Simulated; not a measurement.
Structures of ZnOs₃: which is lowest?

Plane-wave DFT with scalar-relativistic PAW potentials, cutoff 420 eV, Γ-centred meshes chosen by cell and gap, Gaussian smearing with energies taken to zero width. Every cell was relaxed (cell and atoms) in a run of its own, within the symmetry of its start. Functional: PBE.

Relaxed structures (starts from databases or built by putting these elements on another compound's sites):
A. Pm-3m, 4 atoms in the computed cell, a = 3.856 Å; sites (symmetry × multiplicity) Zn m-3m × 1, Os 4/mm.m × 3; start: built
B. Pm-3n, 8 atoms in the computed cell, a = 4.884 Å; sites (symmetry × multiplicity) Zn m-3. × 2, Os -4m.2 × 6; start: built
C. Fm-3m, 4 atoms in the computed cell, a = 6.121 Å; sites (symmetry × multiplicity) Zn m-3m × 4, Os -43m × 8 + m-3m × 4; start: built

Task: Rank them by energy. Could pressure change the order?

Result:
```tsv
structure	group	E − E(lowest) (meV/atom)	V (Å³/atom)	gap on mesh (eV)
C	Fm-3m	0.0	14.33	0.00
A	Pm-3m	47	14.33	0.00
B	Pm-3n	174	14.56	0.00
```

C is lowest, 47 meV/atom under A. The two lowest differ in volume by under 3 %, too little for a first-order estimate of what pressure does to that pair (other pairs aren't weighed here); with rigid cells even 3 % in favour of the higher one would need about 17 GPa. Other structures may lie lower than all of these, and vibrations aren't counted.

Spin-orbit coupling is left out, which matters for the bands of heavy elements.

Run times: 3 timed runs behind this (PBE cell relaxation; inputs of 4 to 8 atoms) took 32 to 62 s of wall time each, on one thread of Arm Neoverse V2. Launch command: `dft run input.yaml --threads 1 --pin off --max-ram 2560MiB --backend cpu --events-out ev --progress --plain --runs-dir out`. The hosts were shared, and the program was a development build.
